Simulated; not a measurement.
Level of theory: DFT, PBEsol, scalar-relativistic, no spin polarisation; plane waves to 420 eV with PAW datasets, Γ-centred 10×10×10 mesh, 0.05 eV Gaussian smearing; PAW files: the program's generated set soft_2.

A crystal of composition XSb, relaxed at this level of theory, gives this pattern between 10° and 80°.

Cu Kα1 powder pattern (kinematic, no thermal factors).
2θ (°) (relative intensity): 24.05 (100), 27.84 (6), 39.79 (77), 47.03 (51), 49.26 (2), 57.53 (13), 63.25 (21), 65.10 (3), 72.22 (27), 77.38 (16)

**Question.** Which lattice and cell does the pattern come from?

**Answer.** Cubic, space group F-43m (No. 216), a = 6.403 Å, b = 6.403 Å, c = 6.403 Å, α = 90.00°, β = 90.00°, γ = 90.00°. The line positions fix the lattice at most, not the space group, and lines under 1 % of the strongest aren't listed; this is the group of the computed cell.

A compound XSb has these computed properties.

```
Band gap                                              : zero (metallic)
Density of states at the Fermi level                  : 0.70 states/(eV·atom)
Formation energy from the elements (0 K, uncorrected) : 0.24 eV/atom (unstable against the elements)
Bulk modulus (Birch–Murnaghan)                        : 45 GPa
```

Sites: X on 4a, Sb on 4d.

**Question.** Which element is X?
A. Tl
B. Au
C. Hg
D. Pt

**Answer.** C. X is Hg, so the compound is HgSb.

The structure was built from a prototype; whether the compound forms in it isn't claimed.

Scalar-relativistic only: spin–orbit splittings of the heavy atoms' levels are missing. The cell is a metal with an odd number of electrons, and spin polarisation wasn't tried.

Run times: 5 of the runs behind this (PBEsol single point; inputs of 2 atoms) took 2.8 to 15 s of wall time each (median 2.9 s), on 4 threads (processor not recorded). The program was a development build.
